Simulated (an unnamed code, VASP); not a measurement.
Two plane-wave programs on ZrN

```
CELL_PARAMETERS angstrom
3.17792 0.00000 0.00000
-1.58896 2.75216 0.00000
0.00000 0.00000 2.95710
ATOMIC_POSITIONS crystal
Zr 0.66667 0.33333 0.00000
N 0.33333 0.66667 0.50000
```

Change from the starting cell: volume scaled by 1.04.

Alike in both runs: task single point; functional PBE; k mesh 10 × 10 × 9; occupations fermi-dirac, width 0.05 eV; no spin polarisation.

|  | VASP | unnamed code |
| --- | --- | --- |
| version | VASP 6.6.1 | unnamed code |
| potentials or method | VASP PAW PBE potentials, release 64 (Zr_sv, N) | unnamed-code PAW |
| plane-wave cutoff (eV) | 520 | 420 |
| valence electrons in the cell | 17 | 17 |

The unnamed code gave:

| Quantity | Value |
| --- | --- |
| gap on the k mesh at the Fermi level (eV) | none |
| pressure (GPa) | -8.0 |
| largest component of the traceless stress (GPa) | 1.49 |

Problem. Estimate VASP's values.

Solution. gap on the k mesh at the Fermi level (eV): none; pressure (GPa): -7.8; largest component of the traceless stress (GPa): 1.45.

A gap of «none» marks a metal or a gap that the smearing closes.

Caveats: the pressure holds a Pulay correction of +0.4 GPa for the finite cutoff (unnamed code).

Cost of the runs:

- unnamed code: 2 s of wall time on 1 thread of an Intel Xeon at 2.3 GHz, started by `dft run input.yaml --threads 1 --pin off --max-ram 3584MiB --backend cpu --events-out ev --progress --plain --runs-dir out`.

Each time is that of a single run on a shared host, so it is rough. A run may also have computed things that aren't shown. The unnamed code was a development build.
